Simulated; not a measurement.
B₄SbAs₃, ordered on the zincblende lattice with 8 atoms a cell, 8 atoms and 72 valence electrons in a cell of about 118 Å³, was run 7 times, each time on 4 threads of AMD EPYC (Zen 3) (shared host). The times are single readings and vary with the host's load.

```
                  run  k mesh  irreducible k  cutoff (eV)  plane waves  bands  SCF iterations  wall time  peak host memory (GiB)
      relaxation, PBE   8×4×4             35          420         2321     44              50       51 s                    0.56
   relaxation, r2SCAN   6×4×4             28          500         2997     44              26       45 s                    0.71
           bands, PBE   8×4×4             35          420         2309     42               7       15 s                     0.7
 single point, r2SCAN   8×4×4             35          500         2997     42               7       17 s                    0.71
  single point, HSE06   4×4×4             21          420         2309     42              18    4.3 min                     2.6
single point, PBE+SOC   8×4×4             35          420         2309     84               9       48 s                     1.6
   single point, PBE0   4×4×4             21          420         2309     42              19    4.1 min                     2.6
```

The slowest run (single point, HSE06) took about 17 times as long as the quickest (bands, PBE).

Only the levels marked +SOC include spin-orbit coupling.
